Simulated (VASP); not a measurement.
# EuS (Pm-3m) in VASP: reference runs

How does EuS come out in PBE? The cell is run as given.

Everything below comes from runs of VASP 6.6.1. Logs are shortened: lines on timing, memory, paths and dates and some standing lists are left out, and cuts for length are marked.

## Step 1: The structure

The structure is cubic, space group Pm-3m (No. 221). Conventional cell: a = 3.576 Å, b = 3.576 Å, c = 3.576 Å, α = 90.00°, β = 90.00°, γ = 90.00°. Eu (site symmetry m-3m) is surrounded by 8 S at 3.10 Å. S (site symmetry m-3m) is surrounded by 8 Eu at 3.10 Å.

The cell was built by a generator and needn't be a form met in nature.

## Step 2: Single point, PBE, collinear spin, ferromagnetic start

The input, INCAR:

```
PREC = Accurate
ENCUT = 520
EDIFF = 1E-7
ISMEAR = -1
SIGMA = 0.05
LREAL = False
LASPH = True
NELM = 120
ALGO = Normal
ISIF = 2
LWAVE = False
LCHARG = False
ISPIN = 2
MAGMOM = 7 0
LORBIT = 11
LMAXMIX = 6
GGA = PE
NBANDS = 22
```

The input, KPOINTS:

```
regular mesh
0
Gamma
  8 8 8
```

The input, POSCAR:

```
EuS
1.0
    3.5759700000      0.0000000000      0.0000000000
    0.0000000000      3.5759700000      0.0000000000
    0.0000000000      0.0000000000      3.5759700000
Eu S
1 1
Direct
    0.5000000000      0.5000000000      0.5000000000
    0.0000000000      0.0000000000      0.0000000000
```

Potentials or basis: VASP PAW PBE potentials, release 64 (Eu, S).

Command:

```bash
> cat potpaw_PBE.64/Eu/POTCAR potpaw_PBE.64/S/POTCAR > POTCAR
> mpirun -np 1 vasp_std > vasp.out
```

OUTCAR:

```text
PREC = Accurate
   ENCUT = 520
   EDIFF = 1E-7
   ISMEAR = -1
   LREAL = False
   LASPH = True
   NELM = 120
   ISIF = 2
   ISPIN = 2
   LORBIT = 11
   GGA = PE

 ion  position               nearest neighbor table
   1  0.500  0.500  0.500-   2 3.10   2 3.10   2 3.10   2 3.10   2 3.10   2 3.10   2 3.10   2 3.10

   2  0.000  0.000  0.000-   1 3.10   1 3.10   1 3.10   1 3.10   1 3.10   1 3.10   1 3.10   1 3.10

  LATTYP: Found a simple cubic cell.
 ALAT       =     3.5759700000

  Lattice vectors:

 A1 = (   3.5759700000,   0.0000000000,   0.0000000000)
 A2 = (   0.0000000000,   3.5759700000,   0.0000000000)
 A3 = (   0.0000000000,   0.0000000000,   3.5759700000)

Analysis of symmetry for initial positions (statically):
=====================================================================
 Subroutine PRICEL returns:
 Original cell was already a primitive cell.

 Routine SETGRP: Setting up the symmetry group for a
 simple cubic supercell.

 Subroutine GETGRP returns: Found 48 space group operations
 (whereof 48 operations were pure point group operations)
 out of a pool of 48 trial point group operations.

The static configuration has the point symmetry O_h .

Analysis of symmetry for dynamics (positions and initial velocities):
=====================================================================
 Subroutine PRICEL returns:
 Original cell was already a primitive cell.

 Routine SETGRP: Setting up the symmetry group for a
 simple cubic supercell.

 Subroutine GETGRP returns: Found 48 space group operations
 (whereof 48 operations were pure point group operations)
 out of a pool of 48 trial point group operations.

The dynamic configuration has the point symmetry O_h .

Analysis of structural, dynamic, and magnetic symmetry:
=====================================================================
 Subroutine PRICEL returns:
 Original cell was already a primitive cell.

 Routine SETGRP: Setting up the symmetry group for a
 simple cubic supercell.

 Subroutine GETGRP returns: Found 48 space group operations
 (whereof 48 operations were pure point group operations)
 out of a pool of 48 trial point group operations.

The overall configuration has the point symmetry O_h .

 Subroutine INISYM returns: Found 48 space group operations
 (whereof 48 operations are pure point group operations),
 and found     1 'primitive' translations

----------------------------------------------------------------------------------------

                                     Primitive cell

  volume of cell :      45.7279

  direct lattice vectors                    reciprocal lattice vectors
     3.575970000  0.000000000  0.000000000     0.279644404  0.000000000  0.000000000
     0.000000000  3.575970000  0.000000000     0.000000000  0.279644404  0.000000000
     0.000000000  0.000000000  3.575970000     0.000000000  0.000000000  0.279644404

  length of vectors
     3.575970000  3.575970000  3.575970000     0.279644404  0.279644404  0.279644404

  position of ions in fractional coordinates (direct lattice)
     0.500000000  0.500000000  0.500000000
     0.000000000  0.000000000  0.000000000

  ion indices of the primitive-cell ions
   primitive index   ion index
                 1           1
                 2           2

----------------------------------------------------------------------------------------

 KPOINTS: regular mesh

Automatic generation of k-mesh.
 Grid dimensions read from file:
 generate k-points for:    8    8    8

 Generating k-lattice:

  Cartesian coordinates                     Fractional coordinates (reciprocal lattice)
     0.034955551  0.000000000  0.000000000     0.125000000  0.000000000  0.000000000
     0.000000000  0.034955551  0.000000000     0.000000000  0.125000000  0.000000000
     0.000000000  0.000000000  0.034955551     0.000000000  0.000000000  0.125000000

  Length of vectors
     0.034955551  0.034955551  0.034955551

  Shift w.r.t. Gamma in fractional coordinates (k-lattice)
     0.000000000  0.000000000  0.000000000

 Subroutine IBZKPT returns following result:
 ===========================================

 Found     35 irreducible k-points:

 Following reciprocal coordinates:
            Coordinates               Weight
  0.000000  0.000000  0.000000      1.000000
  0.125000  0.000000  0.000000      6.000000
  0.250000  0.000000  0.000000      6.000000
  0.375000  0.000000  0.000000      6.000000
  0.500000  0.000000  0.000000      3.000000
  0.125000  0.125000  0.000000     12.000000
[... 16 lines left out ...]
  0.375000  0.375000  0.125000     24.000000
  0.500000  0.375000  0.125000     24.000000
 [... further k-points ...]
   k-points           NKPTS =     35   k-points in BZ     NKDIM =     35   number of bands    NBANDS=     22
   number of dos      NEDOS =    301   number of ions     NIONS =      2
   total plane-waves  NPLWV =  21952
   dimension x,y,z NGX =    28 NGY =   28 NGZ =   28
   dimension x,y,z NGXF=    56 NGYF=   56 NGZF=   56
   ions per type =               1   1
   NGX,Y,Z   is equivalent  to a cutoff of  13.02, 13.02, 13.02 a.u.
   NGXF,Y,Z  is equivalent  to a cutoff of  26.03, 26.03, 26.03 a.u.
 SYSTEM =  unknown system
   PREC   = accura    normal or accurate (medium, high low for compatibility)
   ISTART =      0    job   : 0-new  1-cont  2-samecut
   ICHARG =      2    charge: 1-file 2-atom 10-const
   ISPIN  =      2    spin polarized calculation?
   LNONCOLLINEAR =      F non collinear calculations
   LSORBIT =      F    spin-orbit coupling
   LASPH  =      T    aspherical Exc in radial PAW
   ENCUT  =  520.0 eV  38.22 Ry    6.18 a.u.   6.65  6.65  6.65*2*pi/ulx,y,z
   NELM   =    120;   NELMIN=  2; NELMDL= -5     # of ELM steps
   EDIFF  = 0.1E-06   stopping-criterion for ELM
   LREAL  =      F    real-space projection
   EDIFFG = 0.1E-05   stopping-criterion for IOM
   NSW    =      0    number of steps for IOM
   IBRION =     -1    ionic relax: 0-MD 1-quasi-New 2-CG
   NFREE  =      0    steps in history (QN), initial steepest desc. (CG)
   ISIF   =      2    stress and relaxation
   ISYM   =      2    0-nonsym 1-usesym 2-fastsym
   POTIM  = 0.5000    time-step for ionic-motion
   TEBEG  =    0.0;   TEEND  =   0.0 temperature during run
   PSTRESS=    0.0 pullay stress
   NELECT =      23.0000    total number of electrons
   NUPDOWN=      -1.0000    fix difference up-down
   EMIN   =  10.00;   EMAX   =-10.00  energy-range for DOS
   EFERMI =   0.00;   METHOD = LEGACY
   ISMEAR =    -1;   SIGMA  =   0.05  broadening in eV -4-tet -1-fermi 0-gaus
   EFERMI_NEDOS =   21; number of points for ismear=-14 and -15
   IALGO  =     38    algorithm
   IMIX   =      4    mixing-type and parameters
     AMIX     =   0.40;   BMIX     =  1.00
     AMIX_MAG =   1.60;   BMIX_MAG =  1.00
  volume/ion in A,a.u.               =      22.86       154.29
  Fermi-wavevector in a.u.,A,eV,Ry     =   1.301938  2.460306 23.062448  1.695042
  Thomas-Fermi vector in A             =   2.433039
   LORBIT       =     11    0 simple, 1 ext, 2 COOP (PROOUT), +10 PAW based schemes
   GGA     = PE    functional components
   LHFCALC =     F    Hartree Fock is set to
   AEXX    =    0.0000 exact exchange contribution
   IVDW    =     0    specifies the selected vdW correction
   LEPSILON=     F    determine dielectric tensor
   LRPA    =     F    only Hartree local field effects (RPA)
 spin polarized calculation
  energy-cutoff  :      520.00
  volume of cell :       45.73
 maximum number of plane-waves:      1245
 NGX is ok and might be reduce to    28
   NGX = 13   NGY = 13   NGZ = 13

 number of electron      23.0000006 magnetization       6.9988978

 Free energy of the ion-electron system (eV)
  ---------------------------------------------------
  ext. energy  EPLUGINS =         0.00000000
  ---------------------------------------------------
  free energy    TOTEN  =       -19.23836996 eV

  energy without entropy =      -19.22594748  energy(sigma->0) =      -19.23215872

 E-fermi :   5.2839     XC(G=0): -10.4360

 val. band max:        5.2428262169   @ k =   0.0000   0.0000   0.0000
 cond. band min:       5.2948670042   @ k =   0.5000   0.3750   0.0000
 fundamental gap:      0.0520407873
 Fermi energy:         5.2838789740

 spin component 1

 k-point     1 :       0.0000    0.0000    0.0000
  band No.  band energies     occupation
      1     -36.3561      1.00000
      2     -14.9359      1.00000
      3     -14.9359      1.00000
      4     -14.9359      1.00000
      5      -8.3438      1.00000
      6       3.0997      1.00000
[... 14 lines left out ...]
     21       9.7829      0.00000
     22      14.8747      0.00000
[... 552 lines left out ...]
  band No.  band energies     occupation
      1     -36.2866      1.00000
      2     -15.4404      1.00000
      3     -15.3411      1.00000
      4     -14.9093      1.00000
      5      -7.3581      1.00000
      6       0.8018      1.00000
[... 14 lines left out ...]
     21      12.6282      0.00000
     22      13.9232      0.00000

 [... further k-points ...]

 spin component 2

 k-point     1 :       0.0000    0.0000    0.0000
  band No.  band energies     occupation
      1     -33.2601      1.00000
      2     -12.6425      1.00000
      3     -12.6425      1.00000
      4     -12.6425      1.00000
      5      -8.3341      1.00000
      6       3.2685      1.00000
[... 14 lines left out ...]
     21      10.8315      0.00000
     22      15.3532      0.00000
[... 552 lines left out ...]
  band No.  band energies     occupation
      1     -33.1735      1.00000
      2     -13.2547      1.00000
      3     -13.1244      1.00000
      4     -12.5993      1.00000
      5      -7.3919      1.00000
      6       1.0208      1.00000
[... 14 lines left out ...]
     21      13.8622      0.00000
     22      14.9721      0.00000

 [... further k-points ...]

------------------------ aborting loop because EDIFF is reached ----------------------------------------

  FORCE on cell =-STRESS in cart. coord.  units (eV):
  Direction    XX          YY          ZZ          XY          YZ          ZX
  --------------------------------------------------------------------------------------
  -------------------------------------------------------------------------------------
  Total       -0.0978586     -0.0978586     -0.0978586      0.0000000      0.0000000      0.0000000
  in kB       -3.4286877     -3.4286877     -3.4286877      0.0000000      0.0000000      0.0000000
  external PRESSURE =      -3.4286877 kB  Pullay stress =       0.0000000 kB

 VOLUME and BASIS-vectors are now :
 -----------------------------------------------------------------------------
  energy-cutoff  :      520.00
  volume of cell :       45.73
      direct lattice vectors                 reciprocal lattice vectors
     3.575970000  0.000000000  0.000000000     0.279644404  0.000000000  0.000000000
     0.000000000  3.575970000  0.000000000     0.000000000  0.279644404  0.000000000
     0.000000000  0.000000000  3.575970000     0.000000000  0.000000000  0.279644404

 POSITION                                       TOTAL-FORCE (eV/Angst)
 -----------------------------------------------------------------------------------
      1.78798      1.78798      1.78798         0.000000      0.000000      0.000000
      0.00000      0.00000      0.00000         0.000000      0.000000      0.000000
 -----------------------------------------------------------------------------------
    total drift:                                0.000000      0.000000      0.000000

  FREE ENERGIE OF THE ION-ELECTRON SYSTEM (eV)
  ---------------------------------------------------
  free  energy   TOTEN  =       -19.2383699645 eV

  energy  without entropy=      -19.2259474791  energy(sigma->0) =      -19.23215872

 total charge

# of ion       s       p       d       f       tot
--------------------------------------------------
    1        2.033   5.748   0.329   6.667  14.777
    2        1.321   2.422   0.000   0.000   3.743
--------------------------------------------------
tot          3.354   8.170   0.329   6.667  18.519

 magnetization (x)

# of ion       s       p       d       f       tot
--------------------------------------------------
    1       -0.008  -0.111   0.117   6.631   6.629
    2       -0.003  -0.065   0.000   0.000  -0.068
--------------------------------------------------
tot         -0.011  -0.176   0.117   6.631   6.561
```

Wall time 42 s (1 thread of Intel Xeon 6975P-C (Granite Rapids), shared host); peak memory 0.21 GiB.

Results:

* Free energy: -19.2384 eV
* Pressure: -0.3 GPa
* Band gap on the k mesh: none (metal or under the smearing width)
* Net moment: 7.00 μB per cell
* Site moments: Eu +6.63; S -0.07 μB
* Valence electrons inside the program's atomic spheres: Eu 14.78; S 3.74

Levels at points of the mesh, in eV from the Fermi level:
Spin up:
| k point | band 12 | band 13 | band 14 | band 15 | band 16 | band 17 | band 18 | band 19 |
| --- | --- | --- | --- | --- | --- | --- | --- | --- |
| (0.00, 0.00, 0.00) | -0.43 | -0.43 | -0.28 | -0.04 | -0.04 | -0.04 | 1.48 | 4.50 |
| (0.50, 0.00, 0.00) | -0.42 | -0.33 | -0.26 | -0.26 | 0.26 | 4.42 | 5.13 | 5.20 |
| (0.50, 0.50, 0.00) | -0.31 | -0.31 | -0.29 | -0.25 | 0.17 | 1.79 | 2.28 | 2.28 |
| (0.50, 0.50, 0.50) | -0.31 | -0.31 | -0.31 | -0.26 | 4.79 | 4.79 | 4.79 | 6.08 |
Spin down:
| k point | band 5 | band 6 | band 7 | band 8 | band 9 | band 10 | band 11 | band 12 |
| --- | --- | --- | --- | --- | --- | --- | --- | --- |
| (0.00, 0.00, 0.00) | -13.62 | -2.02 | -2.02 | -2.02 | 0.10 | 0.10 | 2.31 | 4.29 |
| (0.50, 0.00, 0.00) | -12.48 | -5.60 | -2.51 | -2.51 | 1.47 | 3.32 | 4.09 | 4.19 |
| (0.50, 0.50, 0.00) | -12.78 | -3.86 | -3.86 | -1.71 | 0.42 | 2.48 | 3.12 | 3.12 |
| (0.50, 0.50, 0.50) | -12.21 | -5.01 | -5.01 | -5.01 | 4.20 | 4.20 | 4.20 | 4.51 |

Caveat: spin-orbit coupling is left out, which moves the levels of the heavy elements; a cell with one magnetic atom can't hold antiferromagnetic order, which such compounds often take; without U or exact exchange the f levels are misplaced, which can close gaps and shift moments and volumes. With open d or f shells a metallic result of PBE can be an artefact of self-interaction; +U or a hybrid may open a gap.
